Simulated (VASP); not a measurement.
# VASP 6.6.1, PBE single-point calculation, Mg₂Sn (strained antifluorite)

INCAR

```
LCHARG = .FALSE.
NSW = 0
ISMEAR = -1
PREC = Accurate
LREAL = .FALSE.
NBANDS = 16
NELM = 120
ISIF = 2
LASPH = .TRUE.
LWAVE = .FALSE.
ENCUT = 520
IBRION = -1
GGA = PE
EDIFF = 1E-7
SIGMA = 0.02
```

KPOINTS

```
KPOINTS created by Atomic Simulation Environment
0
Gamma
6 6 6
0 0 0
```

KPOINTS_OPT

```
special points
7
Reciprocal
0.0000000000 0.0000000000 0.0000000000 1
0.5000000000 0.0000000000 0.5000000000 1
0.6250000000 0.2500000000 0.6250000000 1
0.3750000000 0.3750000000 0.7500000000 1
0.5000000000 0.5000000000 0.5000000000 1
0.5000000000 0.2500000000 0.7500000000 1
0.5000000000 0.5000000000 0.0000000000 1
```

POSCAR

```
Sn Mg
 1.0000000000000000
     0.0000000000000000    3.3799352820999999    3.3123365763999999
     3.3799352820999999    0.0000000000000000    3.3123365763999999
     3.3799352820999999    3.3799352820999999    0.0000000000000000
 Sn  Mg
   1   2
Cartesian
  0.0000000000000000  0.0000000000000000  0.0000000000000000
  1.6899676410500000  1.6899676410500000  1.6561682881999999
  5.0699029231500008  5.0699029231500008  4.9685048646000007
```

VASP ran with the recommended PBE PAW datasets (18 valence electrons in the cell).

Command

```
mpirun -np 1 vasp_std
```

OSZICAR

```
N       E                     dE             d eps       ncg     rms          rms(c)
DAV:   1     0.949021268127E+02    0.94902E+02   -0.83502E+03   960   0.118E+03
DAV:   2    -0.747169023878E-01   -0.94977E+02   -0.92500E+02   992   0.293E+02
DAV:   3    -0.748352131421E+01   -0.74088E+01   -0.73898E+01  1312   0.738E+01
DAV:   4    -0.767328950113E+01   -0.18977E+00   -0.18974E+00  1120   0.128E+01
DAV:   5    -0.768176882265E+01   -0.84793E-02   -0.84793E-02  1416   0.245E+00    0.330E+00
DAV:   6    -0.744648204258E+01    0.23529E+00   -0.20660E-01  1184   0.188E+00    0.184E+00
DAV:   7    -0.738339089901E+01    0.63091E-01   -0.18619E-01  1200   0.261E+00    0.475E-01
DAV:   8    -0.738497576748E+01   -0.15849E-02   -0.15390E-02  1232   0.138E+00    0.206E-01
DAV:   9    -0.738526511907E+01   -0.28935E-03   -0.85273E-04  1216   0.319E-01    0.497E-02
DAV:  10    -0.738529578982E+01   -0.30671E-04   -0.10342E-04  1056   0.692E-02    0.127E-02
DAV:  11    -0.738530855507E+01   -0.12765E-04   -0.40675E-05  1048   0.520E-02    0.103E-02
DAV:  12    -0.738530830406E+01    0.25101E-06   -0.10897E-06  1264   0.106E-02    0.787E-03
DAV:  13    -0.738530855000E+01   -0.24594E-06   -0.21519E-06  1112   0.150E-02    0.127E-03
DAV:  14    -0.738530854409E+01    0.59088E-08   -0.66457E-08   800   0.174E-03
   1 F= -.73853085E+01 E0= -.73850775E+01  d E =-.461999E-03
       N       E                     dE             ncg
DAV:   1    -0.454674963080E+02   -0.38570E+04      240
DAV:   2    -0.687232339596E+03   -0.64176E+03      240
DAV:   3    -0.738141824016E+03   -0.50909E+02      304
DAV:   4    -0.739371266651E+03   -0.12294E+01      280
DAV:   5    -0.739424746575E+03   -0.53480E-01      368
DAV:   6    -0.739425027218E+03   -0.28064E-03      272
DAV:   7    -0.739425039035E+03   -0.11817E-04      384
DAV:   8    -0.739425039100E+03   -0.65703E-07      232
```

From OUTCAR

```
k-points           NKPTS =     30   k-points in BZ     NKDIM =     30   number of bands    NBANDS=     16

   NELECT =      18.0000    total number of electrons

   dimension x,y,z NGX =    36 NGY =   36 NGZ =   36
   dimension x,y,z NGXF=    72 NGYF=   72 NGZF=   72

  energy-cutoff  :      520.00
  volume of cell :       75.68
      direct lattice vectors                 reciprocal lattice vectors
     0.000000000  3.379935282  3.312336576    -0.147931827  0.147931827  0.150950843
     3.379935282  0.000000000  3.312336576     0.147931827 -0.147931827  0.150950843
     3.379935282  3.379935282  0.000000000     0.147931827  0.147931827 -0.150950843

 k-points in reciprocal lattice and weights: KPOINTS created by Atomic Simulation Env
   0.00000000  0.00000000  0.00000000       0.005
   0.16666667  0.00000000  0.00000000       0.037
   0.33333333  0.00000000  0.00000000       0.037
   0.50000000 -0.00000000  0.00000000       0.019
   0.16666667  0.16666667  0.00000000       0.009
   0.33333333  0.16666667  0.00000000       0.037
   0.50000000  0.16666667  0.00000000       0.037
  -0.33333333  0.16666667  0.00000000       0.037
   ...

 E-fermi :   4.3898

 k-point     1 :       0.0000    0.0000    0.0000
  band No.  band energies     occupation
      1     -16.5401      2.00000
      2     -16.5362      2.00000
      3     -16.5362      2.00000
      4     -16.4991      2.00000
      5     -16.4945      2.00000
      6      -4.7700      2.00000
      7       4.4074      0.58462
      8       4.4074      0.58461
      9       4.4941      0.01078
     10       5.9676      0.00000
     11       6.5324      0.00000
     12       6.6453      0.00000
     13       6.6453      0.00000
     14       8.5986      0.00000
     15       9.7980      0.00000
     16      10.0270      0.00000

 k-point     2 :       0.1667    0.0000    0.0000
  band No.  band energies     occupation
      1     -16.5395      2.00000
      2     -16.5357      2.00000
      3     -16.5352      2.00000
      4     -16.4989      2.00000
      5     -16.4944      2.00000
      6      -4.5420      2.00000
      7       2.5694      2.00000
      8       4.0911      2.00000
      9       4.1708      1.99996
     10       5.8637      0.00000
     11       7.0250      0.00000
     12       7.0558      0.00000
     13       7.9642      0.00000
     14       8.7969      0.00000
     15       8.9065      0.00000
     16       9.4644      0.00000

 k-point     3 :       0.3333    0.0000    0.0000
  band No.  band energies     occupation
      1     -16.5386      2.00000
      2     -16.5344      2.00000
      3     -16.5334      2.00000
      4     -16.4984      2.00000
      5     -16.4942      2.00000
      6      -3.9370      2.00000
      7       0.5150      2.00000
      8       3.6787      2.00000
      9       3.7945      2.00000
     10       5.3397      0.00000
     11       6.8508      0.00000
     12       6.9657      0.00000
     13       8.7354      0.00000
     14       9.6302      0.00000
     15       9.7505      0.00000
     16      10.1912      0.00000

 k-point     4 :       0.5000   -0.0000    0.0000
  band No.  band energies     occupation
      1     -16.5383      2.00000
      2     -16.5338      2.00000
      3     -16.5326      2.00000
      4     -16.4981      2.00000
      5     -16.4940      2.00000
      6      -3.4688      2.00000
      7      -0.4559      2.00000
      8       3.5243      2.00000
      9       3.6566      2.00000
     10       5.1603      0.00000
     11       6.6026      0.00000
     12       6.7304      0.00000
     13       8.4192      0.00000
     14      11.2857      0.00000
     15      11.5117      0.00000
     16      12.1272      0.00000

 k-point     5 :       0.1667    0.1667    0.0000
  band No.  band energies     occupation
      1     -16.5410      2.00000
      2     -16.5343      2.00000
      3     -16.5343      2.00000
      4     -16.4981      2.00000
      5     -16.4951      2.00000
      6      -4.4579      2.00000
      7       2.8645      2.00000
      8       3.5116      2.00000
      9       3.5116      2.00000
     10       5.5288      0.00000
     11       6.9478      0.00000
     12       7.9708      0.00000
     13       7.9708      0.00000
     14       8.4664      0.00000
     15      10.1165      0.00000
     16      10.2158      0.00000

 k-point     6 :       0.3333    0.1667    0.0000
  band No.  band energies     occupation
      1     -16.5409      2.00000
      2     -16.5328      2.00000
      3     -16.5324      2.00000
      4     -16.4974      2.00000
      5     -16.4954      2.00000
      6      -3.9637      2.00000
      7       1.1788      2.00000
      8       2.9238      2.00000
      9       3.0844      2.00000
     10       5.5626      0.00000
     11       6.7817      0.00000
     12       7.6337      0.00000
     13       8.1587      0.00000
     14      10.3396      0.00000
     15      10.6276      0.00000
     16      10.7418      0.00000

 k-point     7 :       0.5000    0.1667    0.0000
  band No.  band energies     occupation
      1     -16.5394      2.00000
      2     -16.5327      2.00000
      3     -16.5315      2.00000
      4     -16.4975      2.00000
      5     -16.4949      2.00000
      6      -3.3715      2.00000
      7      -0.1337      2.00000
      8       2.3322      2.00000
      9       3.0597      2.00000
     10       5.4370      0.00000
     11       7.2414      0.00000
     12       7.5715      0.00000
     13       8.5872      0.00000
     14      10.0969      0.00000
     15      11.4757      0.00000
     16      11.9503      0.00000

 k-point     8 :      -0.3333    0.1667    0.0000
  band No.  band energies     occupation
      1     -16.5379      2.00000
      2     -16.5341      2.00000
      3     -16.5324      2.00000
      4     -16.4983      2.00000
      5     -16.4941      2.00000
      6      -3.5565      2.00000
      7       0.2204      2.00000
      8       2.1165      2.00000
      9       3.4394      2.00000
     10       5.7419      0.00000
     11       7.1976      0.00000
     12       7.3408      0.00000
     13       9.2572      0.00000
     14       9.3827      0.00000
     15      10.4809      0.00000
     16      11.1771      0.00000

 k-point     9 :      -0.1667    0.1667    0.0000
  band No.  band energies     occupation
      1     -16.5378      2.00000
      2     -16.5356      2.00000
      3     -16.5342      2.00000
      4     -16.4990      2.00000
      5     -16.4939      2.00000
      6      -4.1880      2.00000
      7       1.6690      2.00000
      8       2.6181      2.00000
      9       4.0223      2.00000
     10       6.3388      0.00000
     11       7.2554      0.00000
     12       7.2622      0.00000
     13       7.8714      0.00000
     14       7.9761      0.00000
     15      10.6995      0.00000
     16      10.8150      0.00000

 k-point    10 :       0.3333    0.3333    0.0000
  band No.  band energies     occupation
      1     -16.5429      2.00000
      2     -16.5304      2.00000
      3     -16.5304      2.00000
      4     -16.4964      2.00000
      5     -16.4963      2.00000
      6      -3.6135      2.00000
      7       0.9526      2.00000
      8       2.5614      2.00000
      9       2.5614      2.00000
     10       4.5270      0.00209
     11       5.1782      0.00000
     12       9.9726      0.00000
     13       9.9726      0.00000
     14      11.0220      0.00000
     15      11.0256      0.00000
     16      12.9594      0.00000

 k-point    11 :       0.5000    0.3333    0.0000
  band No.  band energies     occupation
      1     -16.5423      2.00000
      2     -16.5299      2.00000
      3     -16.5295      2.00000
      4     -16.4964      2.00000
      5     -16.4961      2.00000
      6      -3.1042      2.00000
      7       0.2376      2.00000
      8       1.5099      2.00000
      9       2.4525      2.00000
     10       4.6391      0.00001
     11       5.8726      0.00000
     12       9.6614      0.00000
     13       9.7503      0.00000
     14      11.6031      0.00000
     15      12.0433      0.00000
     16      13.0543      0.00000

 k-point    12 :      -0.3333    0.3333    0.0000
  band No.  band energies     occupation
      1     -16.5398      2.00000
      2     -16.5318      2.00000
      3     -16.5304      2.00000
      4     -16.4972      2.00000
      5     -16.4953      2.00000
      6      -3.0758      2.00000
      7       0.5175      2.00000
      8       0.5981      2.00000
      9       2.7942      2.00000
     10       4.9879      0.00000
     11       8.2078      0.00000
     12       9.1225      0.00000
     13       9.3450      0.00000
     14       9.3506      0.00000
     15       9.5168      0.00000
     16      12.9549      0.00000

 ...

  Total        0.7147639      0.7147639      1.1970685      0.0000000     -0.0000000      0.0000000
  in kB       15.1318471     15.1318471     25.3424356      0.0000000     -0.0000000      0.0000000
  external PRESSURE =      18.5353766 kB  Pullay stress =       0.0000000 kB

 POSITION                                       TOTAL-FORCE (eV/Angst)
 -----------------------------------------------------------------------------------
      0.00000      0.00000      0.00000         0.000000     -0.000000      0.000000
      1.68997      1.68997      1.65617        -0.000000     -0.000000     -0.000000
      5.06990      5.06990      4.96850         0.000000      0.000000      0.000000
 -----------------------------------------------------------------------------------
    total drift:                               -0.000000      0.000000      0.000000

  FREE ENERGIE OF THE ION-ELECTRON SYSTEM (eV)
  ---------------------------------------------------
  free  energy   TOTEN  =        -7.3853085441 eV

  energy  without entropy=       -7.3848465447  energy(sigma->0) =       -7.38507754
```

```yaml
gap_between_bands_v_and_c: "-0.32 eV (bands overlap: a metal)"
least_direct_gap: 1.47 eV
pressure: 1.9 GPa
```

Band v is the last that the valence electrons fill when counted band by band, and c is the next.

The run took about 38 s on one core of a shared host (Intel Xeon Platinum 8488C) and held 0.22 GiB at most.
